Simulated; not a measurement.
**ThAs: single point, PBE (computed with an electronic-structure code, plane waves, PAW)**

Run with:

```bash
dft run input.yaml --threads 4 --pin off --max-ram 6144MiB --backend cpu --events-out ev --progress --plain --runs-dir out
```

The input:

```yaml
crystal:
  lattice:
    - [0.0, 2.9860014484, 2.9860014484]
    - [2.9860014484, 0.0, 2.9860014484]
    - [2.9860014484, 2.9860014484, 0.0]
  atoms:
    - { symbol: Th, position: [0.5, 0.5, 0.5] }
    - { symbol: As, position: [0.0, 0.0, 0.0] }
basis:
  ecutwfc: 420
  ecutrho_ratio: 4
kpoints:
  mp_grid: { grid: [8, 8, 8] }
hamiltonian:
  xc: pbe
scf:
  occupations: { method: gaussian, width: 0.05 }
output:
  forces: true
  stress: true
  eigenvalues: true
```

Question: What does this run give?

Answer: gap on the mesh zero (metallic on this mesh); pressure 2.1 GPa.

Output (shortened):

```
Engine: dft, aarch64-unknown-linux-gnu
Crystal: 2 atoms, lattice volume = 53.248 Å³
Basis set: ecut = 420 eV, 1037 PW (Γ), exchange–correlation on 60×60×60 points (8 copies of the dense FFT grid, shifted against one another)
Bands: 18, of which v1, the nominal top of the filled ones, is band 14 counted from 1 (13 counted from 0)
Symmetry: 48 space group operations
Space group: Fm-3m (ITA 225), of the structure as read, at distance tolerance 3.8e-5 Å
k-points: 29 of 512
Initial wavefunctions: pseudopotential atomic-orbital guess
Functional: x = pbe(κ = 0.804, μ = 0.2195149727645171), c = pbe(β = 0.06672455060314922)
[…]
iter 5 did not close the SCF: its close was put off for the readings that it lacked (scf_convergence_deferred on its scf_iter line)
SCF iter   5: F=-18092.582259 eV  HF=-18092.582259 eV  |F-HF|=9.74e-8  |Δ(HF+E_count)|=   1.08e-7  Δρ=1.28e-5  dr2=6.54e-8  ethr=1.82e-9  ⟨swp⟩=3.0  Hψ=907  notcnv=0
SCF iter   6: F=-18092.582259 eV  HF=-18092.582259 eV  |F-HF|=5.37e-9  |Δ(HF+E_count)|=   3.47e-8  Δρ=6.57e-6  dr2=1.37e-8  ethr=2.42e-10  ⟨swp⟩=3.8  Hψ=2140  notcnv=0
SCF 1 converged in 6 iterations: F = -18092.582259 eV  dr2 = 1.37e-8
  greatest PAW one-centre occupation: 0.999 electrons in one spin orbital (limit 2), on the As atom at site 1 (counted from 0), in its partial waves of l = 2
SCF converged after 6 iterations
Free energy (F): -18092.582259 eV
Harris-Foulkes:  -18092.582259 eV  (|F-HF|=5.37e-9)
Internal energy: -18092.580275 eV  (E = F + TS)
E sigma→0 (E₀):  -18092.581267 eV
Entropy (-TS):   -0.001984 eV (-0.992 meV/atom)
Fermi energy:    13.904585 eV
--- Forces (eV/Å), atoms counted from 1 ---
  atom   1  Th     0.00000000    -0.00000000    -0.00000000
  atom   2  As    -0.00000000    -0.00000000     0.00000000
--- Stress (GPa, compression-positive) ---
        2.051699      -0.000000       0.000000
        0.000000       2.051699       0.000000
        0.000000      -0.000000       2.051699
  P = ⅓ Tr σ = 2.0517 GPa (20.517 kbar)
```

Time: 0.67 s on 4 threads of Arm Neoverse V1, with other jobs on the host, peak memory 0.36 GiB.

Caveats: spin–orbit coupling is left out; the cell was built from a structure type's sites at the measured volume.
